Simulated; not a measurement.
The calculation used DFT PBE, scalar-relativistic, plane waves, PAW. All cells share a 420 eV cutoff and Γ-centred k meshes spaced at most about 0.3 Å⁻¹ (about 0.25 or finer for metals, 2π included). No spin polarisation.

Each guess is relaxed in cell and atoms at zero pressure, on a coarse mesh first where it starts far from rest and then on a converged one. The steps can't lower the symmetry of the start, but it can rise. Energies are static (0 K, no zero-point motion).

Two unrelaxed guesses for In3As:

A.

```
CELL_PARAMETERS angstrom
2.84084 1.64016 3.84138
-2.84084 1.64016 3.84138
0.00000 -3.28032 3.84138
ATOMIC_POSITIONS crystal
In 0.50000 0.50000 0.00000
In 0.00000 0.50000 0.50000
In 0.50000 0.00000 0.50000
As 0.50000 0.50000 0.50000
```

B.

```
CELL_PARAMETERS angstrom
3.97037 0.00000 0.00000
0.00000 5.84859 0.00000
-1.26917 0.00000 4.12304
ATOMIC_POSITIONS crystal
In 0.50000 0.80297 0.00000
In 0.50000 0.19703 0.00000
In 0.00000 0.00000 0.00000
As 0.50000 0.50000 0.00000
```

Question: Where do they end, and which end is lower?

Answer: B ends lower, by 229 meV/atom. A: R-3m at 26.8 Å³/atom → R-3m at 37.8 Å³/atom; B: P2/m at 23.9 Å³/atom → P4/mmm at 26.2 Å³/atom. Counting In atoms around As (those within 1.25 times the shortest such distance or 1.15 times the sum of covalent radii), the end of A has As 6 and the end of B has As 2. End of A. Conventional cell: a = 6.137 Å, c = 13.917 Å. In has 2 As at 2.92 Å and 4 In at 3.07 Å; As is surrounded by 6 In at 2.92 Å. End of B. Conventional cell: a = 3.056 Å, c = 11.226 Å. In on a site of symmetry 4mm has 1 As at 2.86 Å, 4 In at 3.06 Å and 4 In at 3.50 Å; around In on a site of symmetry 4/mmm lie 4 In at 3.06 Å and 8 In at 3.50 Å; As has 2 In at 2.86 Å and 4 As at 3.06 Å.

Ends held by symmetry can be saddle points. Neither end is the lowest form computed: that has the Ni3Sn (D0_19) type, space group P6_3/mmc (No. 194) and lies 67 meV/atom below the better end. Even the lowest of the cells shown lies +0.12 eV/atom against the elements. Some candidate types were left out of the draw beforehand, so a known form may be missing.
